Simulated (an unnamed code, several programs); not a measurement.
NaAgBr₂, ordered on the rocksalt lattice (R-3m) with 4 atoms a cell, relaxed with r2SCAN in the unnamed code (plane waves, PAW): the symmetry is R-3m (No. 166, trigonal); conventional cell a = 4.177 Å, c = 20.069 Å, 25.27 Å³ an atom. Na is surrounded by 6 Br at 2.96 Å; Ag is surrounded by 6 Br at 2.91 Å; Br is surrounded by 3 Ag at 2.91 Å and 3 Na at 2.96 Å. The cell was then scaled with its shape and fractional coordinates held, which makes it stiffer than a relaxed compression. Note: simulated data, non-magnetic, for a generated structure that need not be the stable one.

```csv
V (Å³/atom),E (meV/atom)
23.751,10.62
25.267,0.00
26.025,2.21
26.783,8.33
```

(1) Pass a cubic E = c₀ + c₁u + c₂u² + c₃u³, with u = V − 25.457 Å³, through these points.

(2) Where is the minimum, and what bulk modulus follows?

(3) Predict the energy and the pressure at the withheld volume, 24.509 Å³.

Answers

(1) c₀ = 0.14, c₁ = +1.505, c₂ = 3.942, c₃ = -0.3167 (meV and Å³).

(2) dE/du = 0 at u = -0.187, so V₀ = 25.27 Å³. B = V₀ d²E/dV² = 25.27 × (2c₂ + 6c₃u) = 25.27 × 8.239 = 208 meV/Å³, and 1 meV/Å³ is 0.16022 GPa: 33 GPa. A third-order Birch-Murnaghan fit to all five points gives 25.27 Å³ and 33 GPa.

(3) With u = -0.948: E ≈ 2.53 meV and P = −dE/dV ≈ +1.09 GPa. The run gives 2.49 meV and, from its stress, +1.09 GPa.

Timing: 5 of the runs behind this (r2SCAN single point; inputs of 4 atoms) needed 6.4 to 7.3 s of wall time each (median 7 s), on 2 threads of Arm Neoverse V1. Launch command: `dft run input.yaml --threads 2 --pin off --max-ram 2764MiB --backend cpu --events-out ev --progress --plain --runs-dir out`. The hosts were shared, so the times are rough. The unnamed code was a development build.
